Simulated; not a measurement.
# CoSi$_{8}$Ni$_{3}$ (Pm-3m)

These are results of DFT PBE, scalar-relativistic, plane waves, PAW, not measurements.

Cutoff 420 eV; k points 8×8×8 on the computed 12-atom cell (Γ-centred); Gaussian smearing, width 0.10 eV; no spin polarisation.

The structure is relaxed at this level of theory with its symmetry kept, and needn't be the ground state of this composition.

```
Co Si Ni
1.0
     5.40964    0.00000    0.00000
     0.00000    5.40964    0.00000
     0.00000    0.00000    5.40964
Co Si Ni
1 8 3
Cartesian
  2.7048 2.7048 2.7048
  4.0465 1.3631 1.3631
  1.3631 1.3631 4.0465
  4.0465 4.0465 4.0465
  1.3631 4.0465 1.3631
  1.3631 4.0465 4.0465
  4.0465 4.0465 1.3631
  1.3631 1.3631 1.3631
  4.0465 1.3631 4.0465
  2.7048 0.0000 0.0000
  0.0000 0.0000 2.7048
  0.0000 2.7048 0.0000
```

```json
{"Space group": "Pm-3m (No. 221)", "Volume per atom": "13.19 Å³", "Formation energy from the elements' standard states (uncorrected)": "-0.409 eV/atom", "Kohn–Sham band gap": "none (metal)", "Density of states at the Fermi level": "2.0 states/eV per cell", "Orbital (Löwdin) character within 0.5 eV of the Fermi level": "Si 3p 33 %, Si 3s 24 %, Ni 3d 22 %, Co 3d 12 %, unprojected 8 %"}
```

Spin polarisation was left out, and a magnetic state may lie lower.

The cell was found from a structure generator's guess, not taken from experiment. Löwdin shares on free-atom orbitals overweight diffuse shells.

Wall-clock times with 12 atoms in the input, where recorded: PBE cell relaxation, 18 s; PBE single point, 30 s. They ran on 4 threads of Arm Neoverse V1. Launch command: `dft run input.yaml --threads 4 --pin off --max-ram 8192MiB --backend cpu --events-out ev --progress --plain --runs-dir out`. This isn't a like-for-like benchmark. The hosts were shared, and the program was a development build.
